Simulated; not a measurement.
Level of theory: DFT PBE, scalar-relativistic, plane waves, PAW. All cells share a 420 eV cutoff and Γ-centred k meshes spaced at most about 0.3 Å⁻¹ (about 0.25 or finer for metals, 2π included). No spin polarisation.

Each guess is relaxed in cell and atoms at zero pressure, on a coarse mesh first where it starts far from rest and then on a converged one. The steps can't lower the symmetry of the start, but it can rise. Energies are static (0 K, no zero-point motion).

Two unrelaxed guesses for Cd3S2:

A.

```xyz
5
Lattice="5.1726 0.0000 0.0000 0.0000 5.1726 0.0000 0.0000 0.0000 5.1726" Properties=species:S:1:pos:R:3 pbc="T T T"
Cd    0.0000    2.5863    2.5863
Cd    2.5863    0.0000    2.5863
Cd    2.5863    2.5863    0.0000
S     0.0000    0.0000    0.0000
S     2.5863    2.5863    2.5863
```

B.

```xyz
5
Lattice="3.8619 2.2296 3.0766 -3.8619 2.2296 3.0766 0.0000 -4.4593 3.0766" Properties=species:S:1:pos:R:3 pbc="T T T"
Cd   -1.9309    1.1148    1.5383
Cd    0.0000   -2.2296    1.5383
Cd    1.9309    1.1148    1.5383
S     0.0000    0.0000    7.5571
S     0.0000    0.0000    1.6728
```

Task: Which guess leads to the lower structure, and by how much?

Result: B ends lower, by 162 meV/atom. A: Pm-3m at 27.7 Å³/atom → Pm-3m at 26.9 Å³/atom; B: R-3m at 31.8 Å³/atom → R-3m at 30.9 Å³/atom. Counting S atoms around Cd (those within 1.25 times the shortest such distance or 1.15 times the sum of covalent radii), the end of A and the end of B both have Cd 2. End of A. Conventional cell: a = 5.125 Å. Cd has 2 S at 2.56 Å, 4 S at 3.62 Å and 8 Cd at 3.62 Å; S on its first site has 12 Cd at 3.62 Å (long contacts); S on its second site has 6 Cd at 2.56 Å. End of B. Conventional cell: a = 8.004 Å, c = 8.347 Å. Around Cd lie 2 S at 2.50 Å; around S lie 3 Cd at 2.50 Å.

Ends held by symmetry can be saddle points. Neither end is the lowest form computed: that has space group P-3m1 (No. 164) and lies 0.36 eV/atom below the better end. Even the lowest of the cells shown lies +0.06 eV/atom against the elements. Some types were kept out of the candidates beforehand, so the set may lack a known form.
